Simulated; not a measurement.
Theory: DFT PBE, scalar-relativistic, plane waves, PAW. Settings: cutoff 420 eV, Γ-centred meshes spaced at most about 0.3 Å⁻¹, and about 0.25 Å⁻¹ or finer for metals (2π included), Gaussian smearing. No spin polarisation.

These are static total energies at zero pressure.

Question: Order these relaxed structures of Ti2Te2Se by energy, lowest first, with the energy over the lowest of them.
A. Space group P6/mmm (No. 191), hexagonal, a = 4.343 Å, c = 8.711 Å. Ti is surrounded by 3 Ti at 2.51 Å and 6 Te at 3.00 Å; Te is surrounded by 1 Se at 2.70 Å, 6 Ti at 3.00 Å and 1 Te at 3.31 Å; around Se lie 2 Te at 2.70 Å.
B. Space group P4/mmm (No. 123), tetragonal, a = 3.810 Å, c = 8.707 Å. Around Ti lie 4 Ti at 2.69 Å and 4 Te at 2.82 Å; Te is surrounded by 4 Ti at 2.82 Å and 4 Se at 3.52 Å; Se is surrounded by 8 Te at 3.52 Å and 4 Se at 3.81 Å.

Answer: B (0 meV/atom), A (55 meV/atom). Counting Se or Te atoms around Ti (for each partner element, those within 1.25 times its shortest distance or 1.15 times the sum of covalent radii, where it is the nearest in units of that sum or under 1.3): B has Ti 4; A has Ti 6. Both come from invented guesses. The lowest form computed isn't among them: it has space group Cmmm (No. 65), 23.5 Å³/atom and lies 0.60 eV/atom below the best shown.

Weakly bound directions are ill-defined at this level, which has no dispersion term (P4/mmm), and this can change margins and order among such cells. These runs have no spin–orbit coupling, which can matter for Te. Cells relaxed within their symmetry can be saddle points. Some structure types and database cells were kept out of the candidates from the start, so a known form may be missing.
